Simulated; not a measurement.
Abstraction of F: SF2 + C4H9 → SF + C4H9F

Species: SF2 (sulfur difluoride) `FSF`, singlet; C4H9 (1-butyl radical) `[CH2]CCC`, doublet; SF (Monosulfur monofluoride), doublet; C4H9F (1-fluorobutane) `CCCCF`, singlet. A radical takes F: the energy is the difference in strength between the S–F bond broken and the C–F bond made.

Shapes, held fixed at every level: PBE0-D4/def2-TZVP. Flexible molecules stand in one conformer, not always the lowest. Programs: an electronic-structure code. Electronic energies: no zero-point or thermal term.

```
               level                    kind  ΔE (kJ/mol) core time (sum over the molecules)
   PBE-D4/def2-TZVPP                     GGA        -93.1                               38 s
r2SCAN-D4/def2-TZVPP                meta-GGA        -88.7                               61 s
 B3LYP-D4/def2-TZVPP           global hybrid       -103.2                               62 s
  PBE0-D4/def2-TZVPP           global hybrid       -101.2                               47 s
  wB97M-V/def2-TZVPP  range-separated hybrid       -101.3                            2.4 min
   B2PLYP/def2-TZVPP           double hybrid       -106.5                               75 s
      MP2/def2-TZVPP     perturbation theory       -112.1                                  –
```

MP2/def2-TZVPP gives ΔE = -112.1 kJ/mol; the levels span -112.1 to -88.7. The median of the levels is -101.3. No measured value is set beside it here. Open shells run unrestricted unless RO is named. Core time is wall time times threads, on shared x86 and Arm servers, and rough.

Time and hardware: 31 timed runs behind this (inputs of 2 to 14 atoms) took 0.45 s to 4.7 min of wall time each (median 3 s), on 2 to 4 threads of various AMD EPYC, Arm Neoverse and Intel Xeon processors (where recorded). For example: PBE-D4/def2-TZVPP single point (4 runs, 2 to 14 atoms), 0.55 to 3.4 s each on 2 to 4 threads; MP2/def2-TZVPP single point (13 atoms), 8 s on 4 threads. Each time covers all that its run computed. Some hosts were shared, and the program was a development build.
